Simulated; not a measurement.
TaF₃: computed properties

Computed with DFT PBE, scalar-relativistic, plane waves, PAW.

Settings: cutoff 420 eV, Γ-centred mesh 14×10×4 on the computed 8-atom cell, Gaussian smearing of 0.10 eV; no spin polarisation.

The structure is relaxed at this level of theory with its symmetry kept, and needn't be the ground state of this composition.

```
CELL_PARAMETERS angstrom
2.91604 0.00014 -0.00801
-0.00041 4.11724 -0.00111
-1.39361 -0.99823 9.82370
ATOMIC_POSITIONS crystal
Ta 0.34675 0.98342 0.06387
Ta 0.54274 0.34048 0.46595
F 0.32659 0.46371 0.02235
F 0.54035 0.83715 0.46110
F 0.25477 0.92790 0.87525
F 0.44327 0.27825 0.26173
F 0.63464 0.37657 0.65440
F 0.91090 0.79252 0.19536
```

| Property | Result |
| --- | --- |
| Space group | P1 (No. 1) |
| Volume per atom | 14.74 Å³ |
| Formation energy from the elements' standard states (uncorrected) | -2.556 eV/atom |
| Kohn–Sham band gap | none (metal) |
| Density of states at the Fermi level | 2.1 states/eV per cell |
| Orbital (Löwdin) character within 0.5 eV of the Fermi level | Ta 5d 78 %, F 2p 14 % |
| Bader charge by site (e) | Ta (1 in the cell) 2.20, Ta (1 in the cell) 1.86, F (1 in the cell) -0.71, F (1 in the cell) -0.73, F (1 in the cell) -0.60, F (1 in the cell) -0.72, F (1 in the cell) -0.60, F (1 in the cell) -0.71 |

Spin-orbit coupling is left out, which matters for the bands of heavy elements. The cell holds layers, chains or molecules and no dispersion correction was added, so their binding is poorly described.

The cell was found from a structure generator's guess, not taken from experiment. Löwdin shares on free-atom orbitals overweight diffuse shells.

Wall time of the runs with 8 atoms in the input, where recorded: PBE single point, 4.5 min; PBE cell relaxation, 12 min. They ran on one thread of Intel Xeon 6975P-C (Granite Rapids). Launch command: `dft run input.yaml --threads 1 --pin off --max-ram 2560MiB --backend cpu --events-out ev --progress --plain --runs-dir out`. The times give a sense of scale, and aren't a controlled comparison. The hosts were shared with other jobs. The program was a development build.
